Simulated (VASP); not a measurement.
# HfS2: single point with PBE+D3(BJ)

HfS2, a slab with vacuum:

```
Hf S
1.0
     3.78359    0.00000    0.00000
    -1.89179    3.27668    0.00000
     0.00000    0.00000   32.00000
Hf S
1 2
Direct
  0.00000 0.00000 0.50000
  0.33333 0.66667 0.55014
  0.66667 0.33333 0.44986
```

The cell was built by a generator and needn't be a form met in nature.

| Item | Value |
| --- | --- |
| Program | VASP 6.6.1 |
| Task | single point |
| Functional | PBE |
| Dispersion | D3(BJ) |
| Potentials or basis | VASP PAW PBE potentials, release 64 (Hf_pv, S) |
| Cutoff | 520 eV |
| k mesh | 6 × 6 × 1 |
| Occupations | gaussian, width 0.1 eV |
| Spin | no spin polarisation |
| Dipole correction | yes |
| Further INCAR settings | ALGO = Normal; EDIFF = 1e-06; NBANDS = 18 |

The largest force is 2.169 eV/Å. The band gap on the k mesh is 1.11 eV, indirect (least direct gap 1.97 eV) and the dispersion energy per atom is -0.200 eV.

Forces in eV/Å, atoms in the order of the input:
```
Hf   0.000  0.000  0.000
S    0.000  0.000 -2.169
S    0.000  0.000  2.169
```

Levels at points of the mesh, in eV from the valence-band top:
```
           k point  band 9  band 10  band 11  band 12  band 13  band 14
(0.00, 0.00, 0.00)   -0.82     0.00     0.00     1.98     1.98     2.28
(0.50, 0.00, 0.00)   -1.90    -1.23    -0.86     1.11     3.59     3.72
```

Wall time 120 s on 1 thread of Intel(R) Xeon(R) Platinum 8559C (Emerald Rapids), with other jobs on the host, peak memory 0.44 GiB.

Caveat: spin-orbit coupling is left out, which moves the levels of the heavy elements.
